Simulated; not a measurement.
SrClBr (Janus 1T monolayer) at its r2SCAN geometry, run at 4 levels of theory. No spin polarisation and no zero-point or thermal motion; the cell was built from a prototype and may be hypothetical.

The LDA input:
```yaml
crystal:
  lattice:
    - [4.4938008768, 0.0, 0.0]
    - [-2.2469004384, 3.8917457189, 0.0]
    - [0.0, 0.0, 30.887884156]
  atoms:
    - { symbol: Sr, position: [0.0, 0.0, 0.2941384392] }
    - { symbol: Cl, position: [0.3333333333, 0.6666666667, 0.3379211229] }
    - { symbol: Br, position: [0.6666666667, 0.3333333333, 0.2420695904] }
  periodic: [true, true, false]
kpoints:
  mp_grid: { grid: [6, 6, 1] }
  band_path:
    path:
      - [0.0, 0.0, 0.0]
      - [0.5, 0.0, 0.0]
      - [0.3333333333, 0.3333333333, 0.0]
      - [0.1333333333, 0.1333333333, 0.0]
    npoints: 1
hamiltonian:
  xc: lda
scf:
  occupations: { method: fixed }
  n_extra_bands: 4
output:
  forces: true
  stress: true
  eigenvalues: true
```

Main results, then, where recorded, the levels near the gap in eV from the Fermi energy (columns number the bands from 0), one row a point of the path (Γ, M, K, K–Γ (0.60)):
```
Crystal: 3 atoms, lattice volume = 540.190 Å³
Symmetry: 6 space group operations
Space group: P3m1 (ITA 156)
```
```
Basis set: ecut = 420 eV, 10597 PW (Γ)
Bands: 16, of which v1, the nominal top of the filled ones, is band 12 counted from 1 (11 counted from 0)
k-points: 7 of 36 (time reversal used)
Free energy (F): -7188.879211 eV
Fermi energy:    -7.840801 eV
--- Forces (eV/Å), atoms counted from 1 ---
  atom   1  Sr      0.00000      0.00000    -0.00656
  atom   2  Cl      0.00000      0.00000    -0.31039
  atom   3  Br      0.00000      0.00000      0.31796
--- 2D stress c σ (N/m, compression-positive) ---
       -1.422789       0.000000       0.000000
        0.000000      -1.422789       0.000000
        0.000000       0.000000       0.000000
  P = ½ c Tr σ = -1.4228 N/m
```
```tsv
band_9	band_10	band_11	band_12	band_13	band_14
-0.120	0.000	0.000	5.075	6.272	6.272
-0.515	-0.275	-0.175	5.459	7.003	7.500
-0.521	-0.416	-0.230	6.414	6.423	6.839
-0.442	-0.160	0.002	5.931	6.012	6.635
```

LDA gives an indirect gap of 5.073 eV, from K–Γ (0.60 of the way from K) to Γ; the least direct gap is 5.075 eV at Γ. Least and direct gap differ so little that the kind isn't settled.

Problem. Another run on the same cell gave
```
Basis set: ecut = 500 eV, 13727 PW (Γ)
Bands: 16, of which v1, the nominal top of the filled ones, is band 12 counted from 1 (11 counted from 0)
k-points: 7 of 36 (time reversal used)
Free energy (F): -7439.178860 eV
Fermi energy:    -8.013778 eV
--- Forces (eV/Å), atoms counted from 1 ---
  atom   1  Sr      0.00000      0.00000    -0.00065
  atom   2  Cl      0.00000      0.00000    -0.00071
  atom   3  Br      0.00000      0.00000      0.00125
--- 2D stress c σ (N/m, compression-positive) ---
       -0.003198       0.000000       0.000000
        0.000000      -0.003198       0.000000
        0.000000       0.000000       0.000000
  P = ½ c Tr σ = -0.0032 N/m
```
```tsv
band_9	band_10	band_11	band_12	band_13	band_14
-0.112	0.000	0.000	6.131	7.087	7.087
-0.511	-0.258	-0.158	6.274	7.857	8.444
-0.515	-0.399	-0.204	7.233	7.259	7.661
-0.414	-0.146	0.002	6.755	6.975	7.476
```
Which level of theory gave it?

Solution. It is r2SCAN, on 6×6×1; the blocks that differ from the first input, but for the band path:
```yaml
hamiltonian:
  xc: r2scan
```
r2SCAN gives an indirect gap of 6.129 eV, from K–Γ (0.60 of the way from K) to Γ; the least direct gap is 6.131 eV at Γ. Least and direct gap differ so little that the kind isn't settled. The mean stress is close to zero (0.00 N/m).

HSE06. Against the first input these blocks differ (the band path and keys that only write files left aside):
```yaml
hamiltonian:
  xc: hse06
```

```
Basis set: ecut = 420 eV, 10597 PW (Γ)
Bands: 16, of which v1, the nominal top of the filled ones, is band 12 counted from 1 (11 counted from 0)
k-points: 7 of 36 (time reversal used)
Exchange kernel: α = 0.2500, screened, ω = 0.2079 Å⁻¹, Wigner–Seitz truncation, v(0) = 1046.9090 eV·Å³, q-mesh 6×6×1
hybrid outer 1: dexx = +4.774e-3 eV, tail = 1.03e-5 eV
hybrid outer 2: dexx = +1.695e-7 eV, tail = 4.38e-9 eV, Δε = 9.07e-4 eV, ΔF = 5.92e-3 eV/Å
hybrid outer 3: dexx = +1.045e-10 eV, tail = 1.09e-10 eV, Δε = 2.09e-5 eV, ΔF = 9.49e-5 eV/Å
Free energy (F): -7419.178084 eV
Fermi energy:    -8.513688 eV
--- Forces (eV/Å), atoms counted from 1 ---
  atom   1  Sr      0.00000      0.00000      0.00060
  atom   2  Cl      0.00000      0.00000    -0.01195
  atom   3  Br      0.00000      0.00000      0.01136
--- 2D stress c σ (N/m, compression-positive) ---
        0.075687       0.000000       0.000000
        0.000000       0.075687       0.000000
        0.000000       0.000000       0.000000
  P = ½ c Tr σ = 0.0757 N/m
```
```tsv
band_9	band_10	band_11	band_12	band_13	band_14
-0.131	0.000	0.000	6.549	7.811	7.864
-0.562	-0.271	-0.175	6.983	8.548	8.936
-0.559	-0.432	-0.223	7.964	7.984	8.422
-0.436	-0.153	-0.014	7.414	7.532	8.083
```

The HSE06 gap is direct at Γ: 6.55 eV. The mean stress, +0.1 N/m, is small, and the program warns that its thresholds are loose for a hybrid's stress.

Problem. Another run on the same cell gave
```
Basis set: ecut = 420 eV, 10597 PW (Γ)
Bands: 16, of which v1, the nominal top of the filled ones, is band 12 counted from 1 (11 counted from 0)
k-points: 7 of 36 (time reversal used)
hybrid outer 1: dexx = +6.935e-3 eV, tail = 1.43e-5 eV
hybrid outer 2: dexx = +3.266e-7 eV, tail = 8.97e-9 eV, Δε = 6.43e-4 eV, ΔF = 9.36e-4 eV/Å
Free energy (F): -7419.112225 eV
Fermi energy:    -8.899975 eV
--- Forces (eV/Å), atoms counted from 1 ---
  atom   1  Sr      0.00000      0.00000      0.00242
  atom   2  Cl      0.00000      0.00000    -0.01759
  atom   3  Br      0.00000      0.00000      0.01505
--- 2D stress c σ (N/m, compression-positive) ---
        0.059983       0.000000       0.000000
        0.000000       0.059983       0.000000
        0.000000       0.000000       0.000000
  P = ½ c Tr σ = 0.0600 N/m
```
```tsv
band_9	band_10	band_11	band_12	band_13	band_14
-0.139	0.000	0.000	7.270	8.476	8.624
-0.577	-0.279	-0.184	7.733	9.303	9.668
-0.574	-0.443	-0.234	8.724	8.738	9.177
-0.448	-0.157	-0.019	8.147	8.280	8.794
```
Which level of theory gave it?

Solution. It is PBE0, judged by the exchange loop and the size of the gap (a near hybrid could fit too), on 6×6×1; the blocks that differ from the first input, but for the band path:
```yaml
hamiltonian:
  xc: pbe0
```
The PBE0 gap is direct at Γ: 7.27 eV. The mean stress, +0.1 N/m, is small, and the program warns that its thresholds are loose for a hybrid's stress.

Totals of different functionals can't be compared.

Spin-orbit coupling is left out.

The meshes of the hybrids are coarse, so their gaps aren't converged to the digits shown.

Wall times with 3 atoms in the input: LDA single point, 5.7 s; PBE relaxation, 8.7 s; PBE band structure, 9.5 s; r2SCAN single point, 17 s; r2SCAN relaxation, 54 s; PBE0 single point, 5.3 min; HSE06 single point, 5.6 min. They ran on 4 threads of Intel Xeon 6975P-C (Granite Rapids), where recorded. Each time covers all that its run computed. Some hosts were shared with other jobs. The program was a development build.
